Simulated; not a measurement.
Level of theory: DFT PBE, scalar-relativistic, plane waves, PAW. All cells share a 420 eV cutoff and Γ-centred k meshes spaced about 0.3 Å⁻¹ or finer (0.25 for metals, 2π included). No spin polarisation.

Temperature and zero-point effects are left out.

Two relaxed structures of Ti₅SiMo:

A. Space group P4/mmm (No. 123), tetragonal, a = 4.453 Å, c = 6.109 Å. Ti on a site of symmetry 2mm has 2 Si at 2.67 Å, 2 Mo at 2.73 Å, 2 Ti at 2.73 Å, 1 Ti at 2.96 Å and 5 Ti at 3.15 Å; Ti on a site of symmetry 4/mmm is surrounded by 8 Ti at 2.73 Å, 2 Si at 3.05 Å and 4 Mo at 3.15 Å; Si is surrounded by 8 Ti at 2.67 Å and 2 Ti at 3.05 Å; Mo has 8 Ti at 2.73 Å and 4 Ti at 3.15 Å.

B. Space group P4/mmm (No. 123), tetragonal, a = 4.466 Å, c = 6.103 Å. Around Ti on a site of symmetry 2mm lie 2 Si at 2.68 Å, 2 Mo at 2.73 Å, 2 Ti at 2.73 Å, 1 Ti at 2.96 Å and 5 Ti at 3.14–3.16 Å; Ti on a site of symmetry 4/mmm has 8 Ti at 2.73 Å and 4 Mo at 3.16 Å; around Si lie 8 Ti at 2.68 Å and 2 Mo at 3.05 Å; Mo is surrounded by 8 Ti at 2.73 Å, 2 Si at 3.05 Å and 4 Ti at 3.16 Å.

Task: Which placement of the atoms is lower in energy, and by how much?

Result: A is lower, by 56 meV/atom. The two share one framework of sites and differ in which element sits where. A has space group P4/mmm (No. 123), 17.3 Å³/atom and no gap on its mesh; B has space group P4/mmm (No. 123), 17.4 Å³/atom and no gap. Counting Mo or Ti atoms around Si (for each partner element, those within 1.25 times its shortest distance or 1.15 times the sum of covalent radii, where it is the nearest in units of that sum or under 1.3; a plus sign parts groups by distance over the sum of covalent radii), A and B both have Si 8+2. Both come from trial cells of a structure search.

Trial moments fell under 0.15 μB along the way in P4/mmm; another start might hold them. A has imaginary phonons (to 27i cm⁻¹ on its k mesh, which matters in a metal), so it may be a saddle point. A kick in its own cell came back all the same. With atoms moved at random, B came back.

Wall times, where recorded: PBE single point (2 runs, 7 atoms), 14 to 17 s each on one thread; PBE cell relaxation (2 runs, 7 atoms), 49 to 61 s each on one thread; PBE phonon run, 6.1 min on 3 threads. They ran on Intel Xeon 6975P-C (Granite Rapids). Launch command of the longest: `dft run input.yaml --threads 3 --pin off --max-ram 7680MiB --backend cpu --events-out ev --progress --plain --runs-dir out`. This isn't a like-for-like benchmark. The hosts were shared with other jobs. The program was a development build.
